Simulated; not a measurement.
Run this with the program through its Python package and show what comes out.

Script `tl3zn.py`:
```python
import warnings

import dft as az
import numpy as np

FUNCTIONAL = 'r2SCAN'
KSPACING = 0.3
FILLING = 'cold'
SMEARING_WIDTH = 0.05


def fe3al(A, B, a):
    return (
        az.Lattice.fcc(a)
        .space_group(225)
        .atom(A, (0, 0, 0))
        .atom(B, (0.5, 0.5, 0.5))
        .atom(B, (0.25, 0.25, 0.25))
        .primitive()
    )


def reo3(A, B, a):
    return (
        az.Lattice.cubic(a)
        .space_group(221)
        .atom(A, (0, 0, 0))
        .atom(B, (0.5, 0, 0))
    )


def cu3au(a_site, b_site, a):
    return (
        az.Lattice.cubic(a)
        .space_group(221)
        .atom(a_site, (0, 0, 0))
        .atom(b_site, (0, 0.5, 0.5))
    )


def run_phase(name, crystal):
    calc = (
        crystal.calculation()
        .basis(45 * az.Ry)
        .functional(FUNCTIONAL)
        .kpoints(spacing=KSPACING)
        .occupations(FILLING, width=SMEARING_WIDTH)
        .stress()
        .band_table()
    )
    calc = calc.relax(force_tolerance=0.03, cell=True)
    return calc.run()

def relaxed_twice(name, crystal):
    # the second pass draws mesh and plane waves anew for the relaxed cell
    first = run_phase(name, crystal)
    again = az.Crystal(lattice=az.Lattice.of(first.lattice.cell_ang))
    for site in first.report['lattice']['sites']:
        again = again.atom(site['symbol'], site['position_frac'])
    return run_phase(name, again)


def volume_per_atom(outcome):
    return abs(np.linalg.det(outcome.lattice.cell_ang)) / len(outcome.lattice.sites)


def pressure_gpa(outcome):
    return float(np.trace(outcome.report['stress_gpa']) / 3)

warnings.simplefilter('ignore', az.DeckWarning)

phases = {}
phases['Fe3Al'] = fe3al('Zn', 'Tl', 7.66)
phases['ReO3'] = reo3('Zn', 'Tl', 5.27)
phases['Cu3Au'] = cu3au('Zn', 'Tl', 4.83)

done = {}
for name, crystal in phases.items():
    done[name] = relaxed_twice(name, crystal)
    print(f'{name}: {done[name].report["energy_sigma0_ev"]:.4f} eV, {len(done[name].lattice.sites)} atoms')

energy = {name: o.report['energy_sigma0_ev'] / len(o.lattice.sites) for name, o in done.items()}
lowest = min(energy.values())
rows = [(name, len(o.lattice.sites), 1000 * (energy[name] - lowest), volume_per_atom(o), pressure_gpa(o)) for name, o in done.items()]
rows.sort(key=lambda row: row[2])
print('| phase | atoms | dE (meV/atom) | V (A^3/atom) | P (GPa) |')
print('| --- | --- | --- | --- | --- |')
for row in rows:
    print(f'| {row[0]} | {row[1]:d} | {row[2]:.1f} | {row[3]:.3f} | {row[4]:.2f} |')
print('lowest in energy:', rows[0][0])
```

```console
$ python tl3zn.py
Fe3Al: -37700.4432 eV, 4 atoms
ReO3: -37699.9918 eV, 4 atoms
Cu3Au: -37700.7559 eV, 4 atoms
| phase | atoms | dE (meV/atom) | V (A^3/atom) | P (GPa) |
| --- | --- | --- | --- | --- |
| Cu3Au | 4 | 0.0 | 26.842 | 0.01 |
| Fe3Al | 4 | 78.2 | 27.348 | 0.01 |
| ReO3 | 4 | 191.0 | 38.364 | 0.02 |
lowest in energy: Cu3Au
```

Total energies depend on the potentials; only differences at equal settings carry meaning. For the metals among these phases the mesh is modest: differences between phases can be off by up to 40 meV an atom. Pressure is positive in compression. Spin-orbit coupling, which matters for elements this heavy, is left out. The cells are built on prototypes, so most aren't the phase found in nature. Rows bear the name of their start, and a relaxation keeps or raises the symmetry. Differences under about 40 meV an atom lie within the error of mesh and functional. The whole script took 2.1 min on 1 thread of Arm Neoverse V2 (shared host), peak memory 0.94 GiB.

(Lines on the test bed's own set-up are left out of the output.)
